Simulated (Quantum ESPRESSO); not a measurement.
Runs of Quantum ESPRESSO 7.5 on TiTe. Symmetry: Pm-3m, No. 221, cubic system. The conventional cell has a = 3.631 Å, b = 3.631 Å, c = 3.631 Å, α = 90.00°, β = 90.00°, γ = 90.00°. Ti (site symmetry m-3m) has 8 Te at 3.14 Å as nearest neighbours. Te (site symmetry m-3m) is surrounded by 8 Ti at 3.14 Å. The cell comes from a database or a generator and needn't be the stable form of this composition.

```tsv
level	form of the LDA correlation	gap on the mesh (eV)	pressure (GPa)	moment (μB)
revPBE+U	-	none	-0.2	2.19
RPBE+U	-	none	(b)	2.19
LDA+U	PW92	none	-6.5	2.19
PBEsol+U	-	none	-4.6	2.19
PW91+U	-	none	(a)	2.19
```

Alike in all rows: task single point; potentials or basis PseudoDojo 0.4.1 SR LDA standard; spin collinear, ferromagnetic start; Ti d U = 6 eV; cell as given; k mesh 5 × 5 × 5; cutoff (eV) 1143; smearing gaussian 0.05 eV.

Question: Fill in the values left out.

Answer: (a) -1.5; (b) 0.3.

Caveats: the U is typed as a test and isn't derived for this compound; the potentials were made for another functional, which shifts forces and pressure (some runs).

A k mesh can miss the band edges, and the runs leave out spin-orbit coupling on Te.

A gap of «none» marks a metal or a gap under the smearing width.

Runs at the PBE level aren't shown here.

Wall time of the runs with 2 atoms in the input: PBEsol+U single point, 11 s; PW91+U single point, 12 s; LDA+U single point, 13 s; RPBE+U single point, 13 s; revPBE+U single point, 14 s. They ran on 2 MPI ranks of Intel Xeon 6975P-C (Granite Rapids). This isn't a like-for-like benchmark. The hosts were shared with other jobs, which can slow a run.
